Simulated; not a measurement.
# Two self-consistent states of GdNi3

Aim: solve GdNi3 (a known structure type filled with other elements, at an estimated volume) from each of its saved states, at one geometry and mesh, and see which is lowest and how they differ.

Computed, not measured: unnamed code, DFT, PBE, plane waves, PAW.

**1. Geometry**

Symmetry: Fm-3m, No. 225, cubic system. The conventional cell has a = 6.691 Å, b = 6.691 Å, c = 6.691 Å, α = 90.00°, β = 90.00°, γ = 90.00°. Gd (site symmetry m-3m) has 8 Ni at 2.90 Å as nearest neighbours. Around Ni (site symmetry m-3m) lie 8 Ni at 2.90 Å. Ni (site symmetry -43m) has 4 Gd at 2.90 Å and 4 Ni at 2.90 Å as nearest neighbours.

Its coordinates follow in the input file.

The states: A, Gd1 up (collinear spin); B, no atom with a moment over 0.3 μB (no spin polarisation). Each run reads its own saved solution as saved_state.

**2. Run from state A**

input.yaml reads:

```yaml
crystal:
  lattice:
    - [0.0, 3.34572134, 3.34572134]
    - [3.34572134, 0.0, 3.34572134]
    - [3.34572134, 3.34572134, 0.0]
  atoms:
    - { symbol: Gd, position: [0.0, 0.0, 0.0] }
    - { symbol: Ni, position: [0.5, 0.5, 0.5] }
    - { symbol: Ni, position: [0.25, 0.25, 0.25] }
    - { symbol: Ni, position: [0.75, 0.75, 0.75] }
kpoints:
  mp_grid: { grid: [6, 6, 6], shift: [0, 0, 0] }
  band_path:
    path:
      - [0.0, 0.0, 0.0]
      - [0.5, 0.0, 0.5]
      - [0.625, 0.25, 0.625]
      - [0.375, 0.375, 0.75]
      - [0.0, 0.0, 0.0]
      - [0.5, 0.5, 0.5]
      - [0.5, 0.25, 0.75]
      - [0.5, 0.0, 0.5]
    npoints: 20
magnetization:
  spin_polarized: true
scf:
  occupations: { method: fermi_dirac }
  lower_state_search: "off"
  max_iter: 200
hamiltonian:
  pseudopotentials: { kind: paw }
  xc: pbe
basis:
  ecutwfc: 420
  fft_grid_basis: typed
output:
  forces: true
  stress: true
  eigenvalues: true
  bader: true
  populations: true
  elf: true
  write_potential: true
  volumetric_format: npy
  dos:
    e_range: [-12, 8]
    de: 0.05
    projected: { site_lists: { Gd: [Gd], Ni: [Ni] } }
checkpoint:
  read: saved_state
```

On the command line:

```sh
> dft run input.yaml --threads 1 --pin off --max-ram 2560MiB --backend cpu --events-out ev --progress --plain --runs-dir out
```

Log, cut to the lines that bear on the results:

```text
Warning: checkpoint.read: basis.xc_grid differs: saved 1, current 2 (points along each axis for each point of the dense box; where the key is left out runs that use forces, runs that use the stress, dielectric runs by a finite field, finite-displacement phonons, runs of [...]
Warning: RAYON_NUM_THREADS=1 ignored (pool sized by the plan → 1); use --threads N
Gd: projections on atomic orbitals take those of the free atom [Kr 4d10] 4f7 5s2 5p6 5d1 6s2, of charge +0.00 (hamiltonian.pseudopotentials.projection_atoms); the dataset's partial waves leave at most 2.5e-4 of an orbital's norm unspanned inside its sphere
[...]
Pseudopotentials: kind: paw
Pseudopotential: Gd, paw, valence charge 18, recommended cutoff 420 eV (normal), Gd.paw
Pseudopotential: Ni, paw, valence charge 18, recommended cutoff 420 eV (normal), Ni.paw
Functional definition: PBE
[...]
Crystal: 4 atoms, lattice volume = 74.903 Å³
Basis set: ecut = 420 eV, 1459 PW (Γ), exchange–correlation on 64×64×64 points (8 copies of the dense FFT grid, shifted against one another)
Bands: 44, of which v1, the nominal top of the filled ones, is band 36 counted from 1 (35 counted from 0)
Symmetry: 48 space group operations
Space group: Fm-3m (ITA 225), of the structure as read, at distance tolerance 4.2e-5 Å
k-points: 16 of 216
[...]
SCF iter   1: F=—  HF=-26849.277178 eV  |F-HF|=—  |Δ(HF+E_count)|=         —  Δρ=1.89e-2 (↑1.68e-2 ↓1.89e-2)  dr2=2.05e-1  dr2_m=1.52e-1  M=7.346 μB ∫|m|=7.423 μB  β_m=0.30  ethr=2.92e-4  ⟨swp⟩=1.2  Hψ=5896  notcnv=0
[...]
NSCF: frozen V_eff on 141 k-points
SCF converged after 18 iterations
Magnetization: 7.2130 μB (39.6065 up, 32.3935 down)
Absolute magnetization: 7.3141 μB (∫|ρ↑−ρ↓|, with the PAW one-centre terms)
Spin contamination: 0.1794 ħ² per cell (⟨S²⟩ above its minimum at these occupations)
Per-site moments (μB) at R_I (Å): [(6.944008138180483, 1.1952103656997817), (0.1300106394460586, 1.1952103656997812), (-0.006253256633089161, 1.1952103656997817), (-0.006253256633089042, 1.1952103656997812)]
Free energy (F): -26850.837386 eV
[...]
E sigma→0 (E₀):  -26850.749545 eV
Entropy (-TS):   -0.175683 eV (-43.921 meV/atom)
Fermi energy:    12.388310 eV
[...]
--- Forces (eV/Å), atoms counted from 1 ---
  atom   1  Gd    -0.00000000     0.00000000     0.00000000
  atom   2  Ni     0.00000000    -0.00000000     0.00000000
  atom   3  Ni    -0.00000000    -0.00000000    -0.00000000
  atom   4  Ni     0.00000000     0.00000000    -0.00000000
[...]
--- Stress (GPa, compression-positive) ---
      -15.350290       0.000000      -0.000000
        0.000000     -15.350290      -0.000000
        0.000000      -0.000000     -15.350290
  P = ⅓ Tr σ = -15.3503 GPa (-153.503 kbar)
--- Band table (eV; the first three rows and the last of 32) ---
[...]
--- Löwdin populations: 4 sites ---
  site symbol       q [e]    m [muB]
     0     Gd     18.1675     7.1139
     1     Ni     17.7446     0.1230
     2     Ni     17.7807    -0.0169
     3     Ni     17.7807    -0.0169
  spilling = 0.007312 (of n_electrons = 72.000000)
--- Bader charges: 4 sites ---
  site symbol  charge [e]  shift [e]    m [muB]
     0     Gd      1.3730     0.0000     7.0281
     1     Ni     -0.3229     0.0000     0.1436
     2     Ni     -0.5251     0.0000     0.0207
     3     Ni     -0.5251     0.0000     0.0207
  estimated error of the sums over rays = 3.1e-4 e
```

Wall time 44 s (1 thread of Arm Neoverse V2, shared host); peak memory 0.66 GiB.

**3. State A: levels and charges**

Counts of states in windows (eV from the Fermi level; tetrahedra), total and projected:

```csv
from,to,total,up,down,Gd d,Gd f,Ni s,Ni d
-6.0,-5.0,0.24,0.14,0.10,0.00,0.00,0.14,0.00
-5.0,-4.0,0.93,0.66,0.27,0.04,0.28,0.40,0.02
-4.0,-3.0,7.87,7.23,0.63,0.22,6.67,0.64,0.17
-3.0,-2.0,3.50,1.83,1.67,0.82,0.02,0.86,1.62
-2.0,-1.0,13.87,6.94,6.95,0.77,0.09,0.17,12.29
-1.0,0.0,13.58,6.82,6.78,0.33,0.07,0.23,12.72
0.0,1.0,3.31,1.46,1.85,0.76,0.41,0.44,1.37
1.0,2.0,8.83,1.11,7.72,1.18,6.32,0.12,0.70
```

The bands computed are complete only to about 3.1 eV above the Fermi level.

Gathered by element (positive charge: electrons given up): Löwdin charges also hold the electrons that the projection spills.

```csv
element,atoms,Bader charge (e),Bader volume (Å³),Löwdin charge (e),"Bader moment, size (μB)"
Gd,1,+1.37,18.3,-0.17,7.03
Ni,3,-0.53 to -0.32,18.6 to 19.0,+0.22 to +0.25,0.02 to 0.14
```

Löwdin charges rest on a small set of atomic orbitals that misses 0.7 % of the electrons, so they need not add up to the cell's charge and can differ from Bader's even in sign.

The main site moments: Gd1 up.

**4. Run from state B**

Edit input.yaml of step 2 so:

```diff
@@ -12,15 +12,4 @@
   mp_grid: { grid: [6, 6, 6], shift: [0, 0, 0] }
-  band_path:
-    path:
-      - [0.0, 0.0, 0.0]
-      - [0.5, 0.0, 0.5]
-      - [0.625, 0.25, 0.625]
-      - [0.375, 0.375, 0.75]
-      - [0.0, 0.0, 0.0]
-      - [0.5, 0.5, 0.5]
-      - [0.5, 0.25, 0.75]
-      - [0.5, 0.0, 0.5]
-    npoints: 20
 magnetization:
-  spin_polarized: true
+  spin_polarized: false
 scf:
```

On the command line:

```sh
> dft run input.yaml --threads 1 --pin off --max-ram 2560MiB --backend cpu --events-out ev --progress --plain --runs-dir out
```

Log, cut to the lines that bear on the results:

```text
Warning: checkpoint.read: basis.xc_grid differs: saved 1, current 2 (points along each axis for each point of the dense box; where the key is left out runs that use forces, runs that use the stress, dielectric runs by a finite field, finite-displacement phonons, runs of [...]
Warning: RAYON_NUM_THREADS=1 ignored (pool sized by the plan → 1); use --threads N
Gd: projections on atomic orbitals take those of the free atom [Kr 4d10] 4f7 5s2 5p6 5d1 6s2, of charge +0.00 (hamiltonian.pseudopotentials.projection_atoms); the dataset's partial waves leave at most 2.5e-4 of an orbital's norm unspanned inside its sphere
[...]
Pseudopotentials: kind: paw
Pseudopotential: Gd, paw, valence charge 18, recommended cutoff 420 eV (normal), Gd.paw
Pseudopotential: Ni, paw, valence charge 18, recommended cutoff 420 eV (normal), Ni.paw
Functional definition: PBE
[...]
Crystal: 4 atoms, lattice volume = 74.903 Å³
Basis set: ecut = 420 eV, 1459 PW (Γ), exchange–correlation on 64×64×64 points (8 copies of the dense FFT grid, shifted against one another)
[...]
SCF converged after 9 iterations
Free energy (F): -26843.596652 eV
[...]
E sigma→0 (E₀):  -26843.113658 eV
Entropy (-TS):   -0.965989 eV (-241.497 meV/atom)
Fermi energy:    12.232345 eV
[...]
--- Forces (eV/Å), atoms counted from 1 ---
  atom   1  Gd    -0.00000000     0.00000000     0.00000000
  atom   2  Ni     0.00000000    -0.00000000     0.00000000
  atom   3  Ni    -0.00000000     0.00000000    -0.00000000
  atom   4  Ni    -0.00000000     0.00000000     0.00000000
[...]
--- Stress (GPa, compression-positive) ---
      -15.921963       0.000000       0.000000
       -0.000000     -15.921963       0.000000
       -0.000000       0.000000     -15.921963
  P = ⅓ Tr σ = -15.9220 GPa (-159.220 kbar)
--- Band table (eV; the first three rows and the last of 16) ---
[...]
--- Löwdin populations: 4 sites ---
  site symbol       q [e]
     0     Gd     18.2309
     1     Ni     17.7495
     2     Ni     17.7484
     3     Ni     17.7484
  spilling = 0.007261 (of n_electrons = 72.000000)
--- Bader charges: 4 sites ---
  site symbol  charge [e]  shift [e]
     0     Gd      1.2496     0.0000
     1     Ni     -0.3119     0.0000
     2     Ni     -0.4688     0.0000
     3     Ni     -0.4688     0.0000
  estimated error of the sums over rays = 3.2e-4 e
```

It took 17 s on 1 thread of Arm Neoverse V2, shared host; peak memory 0.39 GiB.

**5. State B: levels and charges**

Counts of states in windows (eV from the Fermi level; tetrahedra), total and projected:

```csv
from,to,total,Gd d,Gd f,Ni s,Ni d
-6.0,-5.0,0.19,0.00,0.00,0.11,0.00
-5.0,-4.0,0.55,0.03,0.00,0.34,0.01
-4.0,-3.0,1.28,0.21,0.00,0.72,0.16
-3.0,-2.0,3.47,0.71,0.02,0.84,1.71
-2.0,-1.0,14.77,0.66,0.41,0.18,12.93
-1.0,0.0,17.73,0.31,5.20,0.28,11.72
0.0,1.0,11.39,0.57,8.20,0.43,1.95
1.0,2.0,2.65,1.28,0.09,0.15,0.53
2.0,3.0,1.17,0.58,0.01,0.05,0.18
```

By element, from the tables in the log (a charge is positive for electrons lost): Löwdin charges also hold the electrons that the projection spills.

```csv
element,atoms,Bader charge (e),Bader volume (Å³),Löwdin charge (e)
Gd,1,+1.25,18.4,-0.23
Ni,3,-0.47 to -0.31,18.6 to 18.9,+0.25
```

The Löwdin projection spills 0.7 % of the electrons and depends on the orbitals chosen; where it disagrees with Bader's partition, neither is an observable.

**6. Comparison**

```csv
state,free energy (meV/atom),largest site moment (μB),size of the net moment (μB/cell),gap (eV),pressure (GPa),largest force (eV/Å),SCF cycles
A,0.0,6.94,7.21,metal,-15.4,0.00,18
B,1810.2,–,–,metal,-15.9,0.00,9
```

What this shows: State A lies lowest, 1810.2 meV per atom under state B. At the same volume their pressures differ by 0.6 GPa. Not all runs allow spin: where it is off, the gap in energy is mostly the cost of forbidding moments, not two ends of one search.

Limits of this run: an open f shell without a U or exact exchange, whose levels then sit too near the Fermi level; open f shell without moments.
